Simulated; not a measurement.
input.yaml

```yaml
crystal:
  lattice:
    - [0.0, 2.1279136053, 2.1279136053]
    - [2.1279136053, 0.0, 2.1279136053]
    - [2.1279136053, 2.1279136053, 0.0]
  atoms:
    - { symbol: Ge, position: [0.0, 0.0, 0.0] }
hamiltonian:
  xc: rpbe
  pseudopotentials:
    kind: paw
    paw:
      Ge: "pseudopotentials/Ge.paw"
basis:
  ecutwfc: 420
  fft_grid_basis: typed
kpoints:
  mp_grid: { grid: [14, 14, 14], shift: [0, 0, 0] }
magnetization:
  spin_polarized: false
scf:
  occupations: { method: fermi_dirac, width: 0.1 }
  lower_state_search: "off"
output:
  stress: true
  write_density: true
  write_potential: true
  elf: true
  volumetric_format: npy
```

Output

```
Engine: dft, aarch64-unknown-linux-gnu
Pseudopotentials: kind: paw
Pseudopotential: Ge, paw, valence charge 14, recommended cutoff 420 eV (normal) 
Functional definition: RPBE
  parameter kappa = 0.804
  parameter beta = 0.06672455060314922
  exchange = rpbe_x(kappa = kappa, mu = beta*pi^2/3)
  correlation = pbe_c(beta = beta)
Crystal: 1 atoms, lattice volume = 19.270 Å³
Basis set: ecut = 420 eV, 339 PW (Γ)
Bands: 11, of which v1, the nominal top of the filled ones, is band 7 counted from 1 (6 counted from 0)
Symmetry: 48 space group operations
Space group: Fm-3m (ITA 225), of the structure as read, at distance tolerance 2.7e-5 Å
k-points: 104 of 2744
Non-local potential: Ge, projectors of the file, l = 0: 2, l = 1: 2, l = 2: 3, l = 3: 1
PAW form: soft (Blöchl's): semilocal exchange-correlation on the pseudo side does not see the compensation charge
PAW frozen core: Ge, regenerated for the run's functional, and the local potential with it (the file was generated under x = pbe(κ = 0.804, μ = 0.2195149727645171), c = pbe(β = 0.06672455060314922))
PAW one-centre angular grid: Ge, 590 points (default); XC on 64 Gauss nodes
Initial density: superposition of atomic densities (neutral atoms: chi_scale 0, normalization atom), corrected by the library's trained network
Initial wavefunctions: pseudopotential atomic-orbital guess
Functional: x = rpbe, c = pbe(β = 0.06672455060314922)
SCF iter   1: F=—  HF=-4300.356811 eV  |F-HF|=—  |Δ(HF+E_count)|=         —  Δρ=2.26e-3  dr2=3.35e-4  ethr=1.77e-3  ⟨swp⟩=5.0  Hψ=6459  notcnv=0
SCF iter   2: F=—  HF=-4300.356348 eV  |F-HF|=—  |Δ(HF+E_count)|=   4.63e-4  Δρ=1.04e-3  dr2=1.54e-4  ethr=2.39e-6  ⟨swp⟩=2.0  Hψ=2626  notcnv=0
SCF iter   3: F=—  HF=-4300.356346 eV  |F-HF|=—  |Δ(HF+E_count)|=   2.05e-6  Δρ=5.26e-4  dr2=2.90e-5  ethr=1.10e-6  ⟨swp⟩=2.0  Hψ=1671  notcnv=0
SCF iter   4: F=—  HF=-4300.356351 eV  |F-HF|=—  |Δ(HF+E_count)|=   4.59e-6  Δρ=2.54e-5  dr2=1.29e-7  ethr=2.07e-7  ⟨swp⟩=1.8  Hψ=1303  notcnv=0
iter 5 did not close the SCF: its close was put off for the readings that it lacked (scf_convergence_deferred on its scf_iter line)
SCF iter   5: F=-4300.356351 eV  HF=-4300.356351 eV  |F-HF|=2.12e-9  |Δ(HF+E_count)|=   9.82e-9  Δρ=4.35e-6  dr2=3.67e-9  ethr=9.24e-10  ⟨swp⟩=2.4  Hψ=1546  notcnv=0
SCF iter   6: F=-4300.356351 eV  HF=-4300.356351 eV  |F-HF|=9.09e-12  |Δ(HF+E_count)|=   1.15e-9  Δρ=3.58e-7  dr2=1.39e-11  ethr=2.62e-11  ⟨swp⟩=4.2  Hψ=5445  notcnv=0
SCF 1 converged in 6 iterations: F = -4300.356351 eV  dr2 = 1.39e-11
SCF converged after 6 iterations
Free energy (F): -4300.356351 eV
Harris-Foulkes:  -4300.356351 eV  (|F-HF|=9.09e-12)
Internal energy: -4300.337071 eV  (E = F + TS)
E sigma→0 (E₀):  -4300.346711 eV
Entropy (-TS):   -0.019280 eV (-19.280 meV/atom)
Fermi energy:    11.012087 eV
--- Per-component energies (eV) ---
  E_band       = -115.221040
  E_kinetic    = 109.700890
  E_local      = -2143.047586  (includes V_loc(G=0)·N_el)
  E_nonlocal   = 414.286609
  E_hartree    = 935.944940
  E_xc         = -75.539149
  E_vxc        = -64.188209  (∫ρ·V_xc dr)
  E_paw        = -2021.233234  (= ΣΔE_a)
  E_vpaw       = -303.863124  (= ΣTr[D̂ρ^β])
  E_aug_tail   = 0.000401  (compensation charges beyond the density's cutoff)
  E_ewald      = -1520.268034
  E_core_change = -0.181906  (= ΣΔE_core)
  E_smearing   = -0.019280  (= −TS)
  E_closure    = -0.000000  (closes the sum)
  Σ components = -4300.356351   (vs F -4300.356351, Δ=0.00e0)
--- Stress (GPa, compression-positive) ---
        2.796121      -0.000000       0.000000
        0.000000       2.796121      -0.000000
        0.000000      -0.000000       2.796121
  P = ⅓ Tr σ = 2.7961 GPa (27.961 kbar)
--- Band table (eV; the first three rows and the last of 104) ---
  k-point 0: bands = ["-13.8101", "-13.8101", "-13.8101", "-13.7645", "-13.7645", "-2.0707", "19.7719", "19.7719", "19.7719", "24.7323", "24.7323"]
  k-point 1: bands = ["-13.8100", "-13.8075", "-13.8075", "-13.7646", "-13.7646", "-1.9453", "18.5236", "19.5760", "19.5760", "23.9892", "25.0757"]
  k-point 2: bands = ["-13.8098", "-13.8019", "-13.8019", "-13.7636", "-13.7636", "-1.5693", "16.0456", "19.1327", "19.1327", "23.4137", "25.7879"]
  k-point 103: bands = ["-13.8059", "-13.8052", "-13.7706", "-13.7461", "-13.7080", "5.8829", "8.3166", "9.5110", "10.7428", "23.3207", "24.3838"]
```

Time and hardware: the RPBE equation of state behind this took 1.3 s on 2 threads (processor not recorded). The program was a development build.
